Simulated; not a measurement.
input.yaml

```yaml
crystal:
  lattice:
    - [0.0, 2.8644611793, 2.8644611793]
    - [2.8644611793, 0.0, 2.8644611793]
    - [2.8644611793, 2.8644611793, 0.0]
  atoms:
    - { symbol: Mo, position: [0.125, 0.125, 0.125] }
    - { symbol: Mo, position: [0.875, 0.875, 0.875] }
hamiltonian:
  xc: rpbe
  pseudopotentials:
    kind: paw
    paw:
      Mo: "pseudopotentials/Mo.paw"
basis:
  ecutwfc: 420
  fft_grid_basis: typed
kpoints:
  mp_grid: { grid: [16, 16, 16], shift: [0, 0, 0] }
magnetization:
  spin_polarized: false
scf:
  occupations: { method: fermi_dirac, width: 0.1 }
```

Terminal output

```
Engine: dft, x86_64-unknown-linux-gnu
Pseudopotentials: kind: paw
Pseudopotential: Mo, paw, valence charge 14, recommended cutoff 420 eV (normal) 
Functional definition: RPBE
  parameter kappa = 0.804
  parameter beta = 0.06672455060314922
  exchange = rpbe_x(kappa = kappa, mu = beta*pi^2/3)
  correlation = pbe_c(beta = beta)
Crystal: 2 atoms, lattice volume = 47.007 Å³
Basis set: ecut = 420 eV, 941 PW (Γ)
Bands: 18, of which v1, the nominal top of the filled ones, is band 14 counted from 1 (13 counted from 0)
Symmetry: 48 space group operations
Space group: Fd-3m (ITA 227), of the structure as read, at distance tolerance 3.6e-5 Å
k-points: 145 of 4096
Non-local potential: Mo, projectors of the file, l = 0: 3, l = 1: 2, l = 2: 2, l = 3: 1
PAW form: soft (Blöchl's): semilocal exchange-correlation on the pseudo side does not see the compensation charge
PAW frozen core: Mo, regenerated for the run's functional, and the local potential with it (the file was generated under x = pbe(κ = 0.804, μ = 0.2195149727645171), c = pbe(β = 0.06672455060314922))
PAW one-centre angular grid: Mo, 590 points (default); XC on 64 Gauss nodes
Initial density: superposition of atomic densities (neutral atoms: chi_scale 0, normalization atom), corrected by the library's trained network
Initial wavefunctions: pseudopotential atomic-orbital guess
Functional: x = rpbe, c = pbe(β = 0.06672455060314922)
SCF iter   1: F=—  HF=-9921.744892 eV  |F-HF|=—  |Δ(HF+E_count)|=         —  Δρ=5.37e-3  dr2=4.88e-3  ethr=1.77e-3  ⟨swp⟩=5.0  Hψ=11860  notcnv=0
SCF iter   2: F=—  HF=-9921.746480 eV  |F-HF|=—  |Δ(HF+E_count)|=   1.59e-3  Δρ=3.09e-3  dr2=1.78e-3  ethr=1.74e-5  ⟨swp⟩=1.7  Hψ=4080  notcnv=0
SCF iter   3: F=—  HF=-9921.746927 eV  |F-HF|=—  |Δ(HF+E_count)|=   4.47e-4  Δρ=2.95e-4  dr2=2.91e-5  ethr=6.34e-6  ⟨swp⟩=2.4  Hψ=3679  notcnv=0
SCF iter   4: F=—  HF=-9921.746950 eV  |F-HF|=—  |Δ(HF+E_count)|=   2.26e-5  Δρ=6.48e-5  dr2=1.52e-6  ethr=1.04e-7  ⟨swp⟩=2.5  Hψ=4131  notcnv=0
SCF iter   5: F=—  HF=-9921.746951 eV  |F-HF|=—  |Δ(HF+E_count)|=   8.56e-7  Δρ=2.97e-5  dr2=3.89e-7  ethr=5.44e-9  ⟨swp⟩=2.2  Hψ=3268  notcnv=0
SCF iter   6: F=-9921.746951 eV  HF=-9921.746951 eV  |F-HF|=1.19e-8  |Δ(HF+E_count)|=   1.30e-7  Δρ=4.85e-6  dr2=1.23e-8  ethr=3.57e-10  ⟨swp⟩=2.2  Hψ=5273  notcnv=0
SCF 1 converged in 6 iterations: F = -9921.746951 eV  dr2 = 1.23e-8
SCF converged after 6 iterations
Free energy (F): -9921.746951 eV
Harris-Foulkes:  -9921.746951 eV  (|F-HF|=1.19e-8)
Internal energy: -9921.653543 eV  (E = F + TS)
E sigma→0 (E₀):  -9921.700247 eV
Entropy (-TS):   -0.093408 eV (-46.704 meV/atom)
Fermi energy:    12.387554 eV
--- Per-component energies (eV) ---
  E_band       = -325.079382
  E_kinetic    = 882.803664
  E_local      = -2563.791851  (includes V_loc(G=0)·N_el)
  E_nonlocal   = 292.522535
  E_hartree    = 903.287689
  E_xc         = -363.647749
  E_vxc        = -452.771530  (∫ρ·V_xc dr)
  E_paw        = -6418.861408  (= ΣΔE_a)
  E_vpaw       = -290.415254  (= ΣTr[D̂ρ^β])
  E_aug_tail   = 0.000092  (compensation charges beyond the density's cutoff)
  E_ewald      = -2653.784349
  E_core_change = -0.182165  (= ΣΔE_core)
  E_smearing   = -0.093408  (= −TS)
  E_closure    = 0.000000  (closes the sum)
  Σ components = -9921.746951   (vs F -9921.746951, Δ=0.00e0)
```

Run time: the run behind this (2 atoms in its input) took 0.92 s (wall time) on 2 threads (processor not recorded). The program was a development build.
